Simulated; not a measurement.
Notes on NaAlGe

```
Al Ge Na
1.0
     4.17512    0.00000    0.00000
     0.00000    4.17512    0.00000
     0.00000    0.00000    7.45059
Al Ge Na
2 2 2
Direct
  0.75000 0.25000 0.00000
  0.25000 0.75000 0.00000
  0.25000 0.25000 0.22300
  0.75000 0.75000 0.77700
  0.25000 0.25000 0.62200
  0.75000 0.75000 0.37800
```

The numbers come from plane-wave PAW DFT: PBE, no spin polarisation, 420 eV, 8×8×5 Γ-centred k points, fermi-dirac occupations (width 0.1 eV). Nothing was relaxed.

(1) Metal or insulator?

(2) Is it stable against the elements?

(3) Which atom feels the largest force, and which way?

(4) How is the charge shared?

(5) What does the stress say?

Origin: a known structure type with other elements, at an estimated volume, so it need not be a known compound.

Answers

(1) It is a metal, with about 0.63 states/eV a cell as the mean within 0.25 eV of the Fermi level, mostly Ge p (60 %), Al s (16 %) and Al p (13 %).

(2) -0.18 eV an atom against the elements' usual phases (free molecules for gases, crystals otherwise, with no correction for O₂ or N₂), so it is bound against them; other compounds may still compete. Relaxing would lower it.

(3) The largest is on Ge3 (and as large on other atoms): 0.55 eV/Å, components (0.00, 0.00, -0.55). It makes 51° with the line to a nearest neighbour, Al1 at 2.67 Å.

(4) Bader charges in e: Na +0.78, Al +1.22, Ge -2.01. In the mean Al gives up most and Ge takes most.

(5) The pressure is -0.6 GPa (compression positive), so with the atoms held at these fractions the cell would first shrink.

Cost: the run behind this (6 atoms in its input) needed 60 s of wall time on one thread (processor not recorded). The program was a development build.
